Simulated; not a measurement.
Li₂ScS₂ under compression: one row to predict

It was reached by relaxing an invented guess, and it needn't be the stable form of this composition.

Level of theory: DFT PBE, scalar-relativistic, plane waves, PAW. Cutoff 420 eV, Γ-centred 12×12×6 mesh (5-atom cell), Gaussian smearing of 0.10 eV, no spin polarisation.

```
Li Sc S
1.0
     3.81047    0.00000    0.00000
    -1.90524    3.29997    0.00000
     0.00000    0.00000    6.43598
Li Sc S
2 1 2
Direct
  0.33333 0.66667 0.63257
  0.66667 0.33333 0.36743
  0.00000 0.00000 0.00000
  0.33333 0.66667 0.23885
  0.66667 0.33333 0.76115
```

The cell was set to several volumes, with shape and atoms relaxed at each where symmetry leaves them free. Pressure is positive in compression, and energies count from the lowest row. No row has a gap on its mesh.

```tsv
row	V (Å³/atom)	P (GPa)	ΔE (meV/atom)
1	14.243	10.16	55.0
2	14.729	6.99	29.1
3	15.215	?	?
4	15.700	1.98	2.9
5	16.186	0.00	0.0
6	16.671	-1.65	2.6
7	17.157	-3.01	9.7
8	17.804	-4.44	24.9
```

Task: Find B = −V·ΔP/ΔV from rows 4 and 6 and from rows 1 and 2, and from the two its slope B′ and its value B0 at zero pressure.

Result: Rows 4 and 6 give −(15.700 + 16.671)/2 × (-1.65 − (1.98))/(16.671 − 15.700) = 60.5 GPa at a mean pressure of 0.17 GPa. Rows 1 and 2 give −(14.243 + 14.729)/2 × (6.99 − (10.16))/(14.729 − 14.243) = 94.5 GPa at a mean pressure of 8.57 GPa. So B′ = (94.5 − 60.5)/(8.57 − (0.17)) = 4.05 and B0 = 60.5 − 4.05 × (0.17) = 59.8 GPa. A third-order Birch–Murnaghan fit to all the energies gives B0 = 59.2 GPa and B′ = 4.6.

Task: Estimate the pressure and energy of row 3.

Result: From row 5, V0 = 16.186 × (1 + (0.00)/59.8) = 16.186 Å³/atom. Murnaghan's form P = (B0/B′)·[(V0/V)^B′ − 1] gives (59.8/4.05) × [(16.186/15.215)^4.05 − 1] = 4.20 GPa; the computed pressure is 4.28 GPa, so the estimate is off by -0.08 GPa. The work of compression from row 4, with the mean of the two pressures, gives ΔE = 2.9 + (4.20 + 1.98)/2 × (15.700 − 15.215)/160.2 × 1000 = 12.3 meV/atom (1 eV/Å³ = 160.2 GPa); the computed value is 12.2 meV/atom.

An odd number of electrons in the primitive cell allows no gap without spin; a larger cell or a magnetic state could open one. The cell is a metal run without spin; a magnetic state may lie lower. All volumes keep the k mesh of the relaxed cell. A later test with randomly moved atoms came back to the same energy, though modes that don't fit the test's cell weren't probed.

Wall-clock times with 5 atoms in the input, where recorded: PBE cell relaxation (2 runs), 13 to 32 s each; PBE fixed-volume relaxation (7 runs), 21 to 33 s each. They ran on one thread of Intel Xeon Platinum 8375C (Ice Lake). Launch command: `dft run input.yaml --threads 1 --pin off --max-ram 2560MiB --backend cpu --events-out ev --progress --plain --runs-dir out`. The times give a sense of scale, and aren't a controlled comparison. The hosts were shared, so the times are rough. The program was a development build.
